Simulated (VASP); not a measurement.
# NaF: harmonic vibrations of a molecule

NaF, molecule in box, 2 atoms in the cell. PBE, harmonic vibrations; PAW potentials F, Na_pv (PBE set).

## Input

INCAR.step1:
```
SYSTEM = NaF
PREC     = Accurate       ! precision mode
ENCUT    = 600            ! plane-wave cutoff, eV
EDIFF    = 1E-8           ! SCF threshold, eV
ISMEAR   = 0              ! smearing method
SIGMA    = 0.01           ! smearing width, eV
ISYM     = 0            
LREAL    = .False.        ! projectors in reciprocal space
LASPH    = .True.         ! aspherical terms in the spheres
NELM     = 100            ! most SCF steps
ALGO     = Normal         ! electronic algorithm
LWAVE    = .False.        ! write WAVECAR
LCHARG   = .False.        ! write CHGCAR
IBRION   = 2              ! ionic algorithm
NSW      = 150            ! ionic steps
ISIF     = 2              ! what is computed and relaxed
EDIFFG   = -0.005         ! ionic threshold
POTIM    = 0.5            ! step
```

INCAR.step2, as INCAR.step1 but for:
```
- IBRION = 2
- NSW = 150
- ISIF = 2
- EDIFFG = -0.005
- POTIM = 0.5
+ IBRION = 5
+ NFREE = 4
+ POTIM = 0.015
+ NSW = 1
```

KPOINTS:
```
k-points
0
Gamma
  1 1 1
```

POSCAR.step1:
```
NaF
1.0
   11.0000000000      0.0000000000      0.0000000000
    0.0000000000     10.0000000000      0.0000000000
    0.0000000000      0.0000000000     10.0000000000
F Na
1 1
Direct
    0.4267409100      0.5291200000      0.4609550000
    0.5756227300      0.4750800000      0.5458450000
```

Commands (each step's output is kept before the next begins):
```
cat potpaw_PBE.64/F/POTCAR potpaw_PBE.64/Na_pv/POTCAR > POTCAR
cp INCAR.step1 INCAR
cp POSCAR.step1 POSCAR
mpirun -np 4 vasp_gam > vasp.out
cp CONTCAR POSCAR
cp INCAR.step2 INCAR
mpirun -np 4 vasp_gam > vasp.out
```

## Result

- Vibrations (cm⁻¹; a negative value is imaginary): 499
- Zero-point energy (eV): 0.031
- Translations and rotations, which should read zero (cm⁻¹): -14, -11, 0, 20, 34
- Vibrational entropy at 298 K (meV/K): 0.029
- Displaced cells: 24
- Ionic steps, all stages: 109
- Electronic steps, all stages: 2026

VASP 6.6.1 took 3320 s on 4 cores (AMD EPYC 7R43 (Zen 3)), a shared host.
